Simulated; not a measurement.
**Two runs on TiO2**

The cell was built from the fluorite type and relaxed in the same program, and has space group Fm-3m; it needn't be a known or the stable phase.

First run: DFT, PBE, PAW with the program's default frozen-core files, scalar-relativistic.

Command: `dft run input.yaml --threads 1 --pin off --max-ram 3072MiB --backend cpu --events-out ev --progress --plain --runs-dir out` The run took 13 s on 1 thread of Arm Neoverse V2 (shared host).

```yaml
crystal:
  lattice:
    - [0.0, 2.4149992214, 2.4149992214]
    - [2.4149992214, 0.0, 2.4149992214]
    - [2.4149992214, 2.4149992214, 0.0]
  atoms:
    - { symbol: Ti, position: [0.0, 0.0, 0.0] }
    - { symbol: O, position: [0.25, 0.25, 0.25] }
    - { symbol: O, position: [0.75, 0.75, 0.75] }
kpoints:
  mp_grid: { grid: [11, 11, 11] }
  band_path:
    path:
      - [0.0, 0.0, 0.0]
      - [0.5, 0.0, 0.5]
      - [0.625, 0.25, 0.625]
      - [0.375, 0.375, 0.75]
      - [0.0, 0.0, 0.0]
      - [0.5, 0.5, 0.5]
      - [0.5, 0.25, 0.75]
      - [0.5, 0.0, 0.5]
    npoints: 14
scf:
  occupations: { method: fermi_dirac, width: 0.05 }
hamiltonian:
  xc: pbe
  pseudopotentials: { kind: paw }
output:
  forces: true
  stress: true
  eigenvalues: true
  efg: { contact_densities: true }
  populations: true
  bader: true
  dos: { projected: true, de: 0.2, e_range: [-14, 8] }
  write_density: true
  write_potential: true
  elf: true
  volumetric_format: npy
```

Result: converged; pressure -0.01 GPa; gap on the k mesh 1.16 eV (the mesh can miss the band edges); 6 SCF iterations.

The input is then changed:

```diff
@@ -9,5 +9,5 @@
     - { symbol: O, position: [0.75, 0.75, 0.75] }
 kpoints:
-  mp_grid: { grid: [11, 11, 11] }
+  mp_grid: { grid: [4, 4, 4] }
   band_path:
     path:
@@ -32,9 +32,5 @@
   efg: { contact_densities: true }
   populations: true
-  bader: true
-  dos: { projected: true, de: 0.2, e_range: [-14, 8] }
-  write_density: true
-  write_potential: true
-  elf: true
-  volumetric_format: npy
+basis:
+  ecutwfc: "500 eV"
```

Task: What does the second run give?

Result: It converged; energy at zero smearing -3.2 meV/atom from the first run; pressure 0.00 GPa; gap on the k mesh 1.12 eV; 6 SCF iterations.
